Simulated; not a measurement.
Two states of CaCuPdF$_{6}$

```
CELL_PARAMETERS angstrom
2.83516 4.74276 0.00133
-2.81997 4.73399 0.01278
-2.83577 1.58270 5.19566
ATOMIC_POSITIONS crystal
Ca 0.50135 0.00608 0.49522
F 0.24887 0.83901 0.78897
F 0.89605 0.47959 0.79077
F 0.63035 0.11531 0.79280
F 0.74634 0.16829 0.21154
F 0.07043 0.55060 0.20634
F 0.35886 0.89624 0.20116
Pd 0.03344 0.97065 0.01974
Cu 0.73688 0.50755 0.18665
```

The numbers come from plane-wave PAW DFT: r2SCAN, with U_eff = 3.23 eV on Cu d (all-electron-ortho-atomic projectors), 500 eV, 4×5×4 (shifted by 0.5, 0, 0.5 steps) k points, fermi-dirac occupations (width 0.1 eV). Nothing was relaxed.

State A: Pd8 up (collinear spin). State B: no moments (no spin polarisation).

Compare the two self-consistent states.

State A is lower by 38.6 meV an atom at zero smearing; in free energy at this smearing B lies +32.4 meV an atom from A.

```json
{"state": "A", "free energy (meV/atom)": "0.0", "largest moment in a small sphere (μB)": "0.75", "net moment (μB/cell)": "1.00", "gap on mesh (eV)": "0.18", "pressure (GPa)": "-0.3", "largest force (eV/Å)": "5.94"}
{"state": "B", "free energy (meV/atom)": "32.4", "largest moment in a small sphere (μB)": "0.00", "net moment (μB/cell)": "0.00", "gap on mesh (eV)": "metal", "pressure (GPa)": "-0.8", "largest force (eV/Å)": "5.86"}
```

Origin: a cell with a point defect, so it need not be a known compound. Caveats: the k mesh is coarse if the cell is a metal; atoms or cell far from equilibrium; the gap is not wide against the smearing; odd electron count without spin polarisation, so a magnetic state may lie lower.

Cost: of two timed runs behind this (inputs of 9 atoms), the shorter needed 75 s of wall time and the longer 3 min, on 2 threads (processor not recorded). Launch command: `dft run input.yaml --threads 2 --pin off --max-ram 5120MiB --backend cpu --events-out ev --progress --plain --runs-dir out`. The program was a development build.
